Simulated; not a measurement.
Method: r²SCAN, scalar-relativistic; no spin polarisation; PAW, 500 eV, 8×8×8 k-mesh, Gaussian smearing of 0.05 eV. The datasets are the program's generated set soft_2.

A crystal of composition XSn3, relaxed at this level of theory, gives this pattern between 10° and 80°.

Cu Kα1 powder pattern (kinematic, no thermal factors).
```json
{"2θ (°)": "18.93", "relative intensity": "3"}
{"2θ (°)": "26.90", "relative intensity": "3"}
{"2θ (°)": "33.10", "relative intensity": "100"}
{"2θ (°)": "38.41", "relative intensity": "50"}
{"2θ (°)": "43.16", "relative intensity": "2"}
{"2θ (°)": "47.52", "relative intensity": "1"}
{"2θ (°)": "55.45", "relative intensity": "34"}
{"2θ (°)": "66.12", "relative intensity": "40"}
{"2θ (°)": "69.47", "relative intensity": "11"}
```

Q: Which lattice and cell does the pattern come from?

A: Cubic, space group Pm-3m (No. 221), a = 4.683 Å, b = 4.683 Å, c = 4.683 Å, α = 90.00°, β = 90.00°, γ = 90.00°. The line positions fix the lattice at most, not the space group, and lines under 1 % of the strongest aren't listed; this is the group of the computed cell.

A compound XSn3 has these computed properties.

- Band gap: zero (metallic)
- Density of states at the Fermi level: about 0.2 states/(eV·atom)
- Bader charges: X 1.32; Sn -0.44 e
- f electrons (orthogonalised atomic orbitals): X 13.78
- Formation energy from the elements (0 K, uncorrected): -0.51 eV/atom (from white tin)
- Bulk modulus (Birch–Murnaghan): 55 GPa
- Pressure derivative B0′: 4.6

Sites: X on 1a, Sn on 3c.

Q: Which element is X?
A. Lu
B. Yb
C. Tm
D. Hf

A: B. X is Yb, so the compound is YbSn3.

The compound is reported in the structure type of the start.

Without a U the 4f levels of Yb lie too near the Fermi level, so their share of the states there, and what hangs on it, is overstated. No spin–orbit coupling, a notable omission for heavy elements. Spin polarisation wasn't allowed in this run, so with an open shell this may not be the ground state.

Cost: 6 of the runs behind this (r2SCAN single point; inputs of 4 atoms) took 8.2 to 32 s of wall time each (median 9.6 s), on 4 threads of Arm Neoverse V1. Launch command: `dft run input.yaml --threads 4 --pin off --max-ram 7168MiB --backend cpu --events-out ev --progress --plain --runs-dir out`. The hosts were shared with other jobs. The program was a development build.
